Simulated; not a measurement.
MnN across functionals

```
CELL_PARAMETERS angstrom
0.00000 2.05337 2.05337
2.05337 0.00000 2.05337
2.05337 2.05337 0.00000
ATOMIC_POSITIONS crystal
Mn 0.00000 0.00000 0.00000
N 0.50000 0.50000 0.50000
```

Atoms are numbered in the order listed.

The structure comes from a relaxation in the same program, started in the rocksalt type, and has space group Fm-3m. Whether it is a known phase or the ground state wasn't checked.

The magnetic state is the one reached from the start moments; no search over orders was made, so it needn't be the ground state.

One fixed cell is solved with several functionals by LAPW (all electrons), scalar-relativistically. A positive pressure means that the functional wants a larger cell.

Settings: a Γ-centred 14×14×14 k mesh, Fermi–Dirac smearing of 0.05 eV, basis error target 0.25 meV/atom, spin-polarised from start moments Mn1 4 μB.

Problem. One of the runs gave P (GPa) = -10.61, spin moment on Mn1 (μB) = 2.67, lowest spin-up level at Γ above −25 eV, from the valence-band top or, without a gap, the Fermi level (eV) = -17.91. Which setting was it?
A. PBEsol
B. LDA
C. PBE
D. r²SCAN

Solution. A. The full set:
```
setting  P (GPa)  spin moment on Mn1 (μB)  lowest spin-up level at Γ above −25 eV, from the valence-band top or, without a gap, the Fermi level (eV)
    PBE    -0.15                     2.69                                                                                                     -17.94
    LDA   -21.06                     2.54                                                                                                     -17.70
 PBEsol   -10.61                     2.67                                                                                                     -17.91
 r²SCAN    12.04                     3.35                                                                                                     -19.03
```

Cost: 4 timed runs behind this (inputs of 2 atoms) needed 27 s to 3.4 min of wall time each, on one thread of Arm Neoverse V1 (where recorded). Launch command: `dft run input.yaml --threads 1 --pin off --max-ram 3072MiB --backend cpu --events-out ev --progress --plain --runs-dir out`. Some hosts were shared, and the program was a development build.
